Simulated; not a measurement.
Consider a crystal of MnGa in space group P4mm (No. 99), with Mn on 2c and 1b; Ga on 1b and 2c.

Theory: DFT PBE, scalar-relativistic, plane waves, PAW. Cutoff 420 eV, Γ-centred mesh, Gaussian smearing, collinear spin.

Question: Give the relaxed lattice parameters and positions.

Answer:

Space group P4mm (No. 99). a = 4.299 Å, b = 4.299 Å, c = 5.491 Å, α = 90.00°, β = 90.00°, γ = 90.00°
```csv
atom,site,symmetry,x,y,z
Mn,2c,2mm.,0.5000,0.0000,0.4783
Mn,1b,4mm,0.5000,0.5000,0.2555
Ga,1b,4mm,0.5000,0.5000,0.7352
Ga,2c,2mm.,0.5000,0.0000,0.0061
```

Mn on a site of symmetry 2mm is surrounded by 2 Mn at 2.47 Å, 3 Ga at 2.57–2.59 Å, 1 Ga at 2.90 Å and 4 Mn at 3.04 Å; around Mn on a site of symmetry 4mm lie 4 Mn at 2.47 Å, 5 Ga at 2.55–2.63 Å and 1 Ga at 2.86 Å; around Ga on a site of symmetry 4mm lie 5 Mn at 2.57–2.63 Å, 4 Ga at 2.61 Å and 1 Mn at 2.86 Å; around Ga on a site of symmetry 2mm lie 3 Mn at 2.55–2.59 Å, 2 Ga at 2.61 Å, 1 Mn at 2.90 Å and 4 Ga at 3.04 Å. Another local minimum with the same sites may exist.

Question: Is it a metal?

Answer: The gap on the 10×10×8 mesh of the 6-atom cell is 0 eV (a metal). The net moment per atom is 0.73 μB and the moment by site is Mn 3.1 (×2), -2.1 μB.

The last run used collinear spin and Gaussian smearing of 0.10 eV. Another magnetic order may lie lower. Symmetry constrained the relaxation, so the result can be a saddle point. Site moments count only spheres around the atoms; the net moment includes the space between them.

Wall time of the runs with 6 atoms in the input, where recorded: PBE single point, 13 s; PBE cell relaxation (2 runs), 1.8 to 6 min each. They ran on 4 threads of Intel Xeon Platinum 8259CL (Skylake/Cascade Lake). The times give a sense of scale, and aren't a controlled comparison. The hosts were shared, so the times are rough. The program was a development build.
